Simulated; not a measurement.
# Gradients around a point defect in PbF2 with Br replacing F

Defect: Br replacing F, neutral cell, 24 atoms; a supercell of PbF2 (space group Pnma) built from a COD entry, with the ions relaxed around the defect (PBE).

Space group Cm (No. 8); a = 12.8538, b = 7.7820, c = 9.9805 Å, β = 130.09°.

```csv
site,Wyckoff,site symmetry,x,y,z
Pb1,2a,m,0.9547,0.0000,0.8990
Pb2,2a,m,0.4207,0.0000,0.8577
Pb3,4b,1,0.3089,0.2353,0.1036
Pb5,4b,1,0.6899,0.7421,0.3974
Pb7,2a,m,0.0389,0.0000,0.5986
Pb8,2a,m,0.0626,0.5000,0.6162
F9,2a,m,0.2602,0.0000,0.9125
F10,2a,m,0.2797,0.5000,0.9434
F11,4b,1,0.4763,0.7515,0.0599
F13,4b,1,0.9166,0.7376,0.4384
F15,2a,m,0.8310,0.0000,0.5726
F16,2a,m,0.8441,0.5000,0.5625
Br,2a,m,0.7018,0.0000,0.1874
F18,2a,m,0.1914,0.0000,0.1605
F19,4b,1,0.5614,0.2528,0.8364
F21,4b,1,0.2235,0.2355,0.6675
F23,2a,m,0.0281,0.0000,0.3385
F24,2a,m,0.5338,0.0000,0.3446
```

One atom of each set is listed; the run and its k-mesh use a cell of 24 atoms with edges of 8.57, 9.98, 7.51 Å.

The numbers come from a DFT calculation (r2SCAN, plane waves and PAW, scalar-relativistic, 500 eV cutoff, Γ-centred 3×3×3 k-points, Fermi–Dirac smearing 0.01 eV).

V_zz is the principal component of the electric field gradient with the largest magnitude, η = (V_xx − V_yy)/V_zz and C_Q = eQV_zz/h.

Moments used: Q(79Br) = 308.7 mb. A dash for C_Q marks nuclei without such a moment.

The last gradient column comes from a run on the pure host: its own cell of 12 atoms at the same lattice, r2SCAN, 4×7×4 k-points, ions relaxed with PBE. Small differences can come from the two k-meshes.

Problem. What gradients do the nuclei at and around the defect feel?

Solution. The run is not spin-polarised.

```tsv
site	atoms alike	distance (Å)	to the next image (Å)	V_zz (10²¹ V/m²)	η	C_Q (MHz)	V_zz (η) in the pure host
Br	1	0.00	7.51	-5.76	0.05	-43.0	F 0.89 (0.86)
Pb3	2	2.88	4.91	-12.32	0.17	–	-4.11 (0.58)
Pb2	1	2.93	6.60	-10.44	0.81	–	-4.11 (0.58)
Pb5	2	2.98	5.51	-12.47	0.45	–	-4.11 (0.58)
F11	2	3.00	4.87	-2.56	0.56	–	-1.81 (0.48)
F13	2	3.03	5.91	-1.73	0.13	–	-1.81 (0.48)
Pb8	1	4.75	5.42	9.25	0.92	–	-4.11 (0.58)
F21	2	5.05	5.20	-0.96	0.60	–	0.89 (0.86)
```

The nearest sites are listed, then the nearest (where missing) and the farthest of each element: 8 of 18 sites, with |V_zz| up to 5.66 on the others.

Against the pure host, among the host's own atoms, the gradient tensor moves most on Pb3 at 2.88 Å, by 14.07 along its most changed direction (V_zz from -4.11 to -12.32, now along another axis); on F21, the farthest listed (5.05 Å), it moves by 1.27. On Pb3, Pb5, Pb8 and F21 the largest value lies along another axis than in the host, so the two V_zz can't be compared directly.

The impurity has 5 Pb at 2.88–2.98 Å.

The defect repeats with the cell of 24 atoms, so it feels its images. F21 lies about as near to a second image as to the first, so V_zz and η there (zeros too) aren't those beside a lone defect. The relaxation keeps the site symmetry m of the start, so the impurity can move only within its mirror plane; a start off the site could end lower. Spin–orbit coupling is left out, which by the program's warning shifts gradients at and beside Pb by some per cent, and by up to a factor of two. Where η is near 1 the sign of V_zz means little.

Hardware: 1 thread of Arm Neoverse V1 (aarch64; 8 cores open to the job, memory cap 3.0 GiB, no GPU), a shared host with a load of 0.3 a core. Wall time 3.8 min, CPU time 3.8 min, peak memory 1.9 GiB.
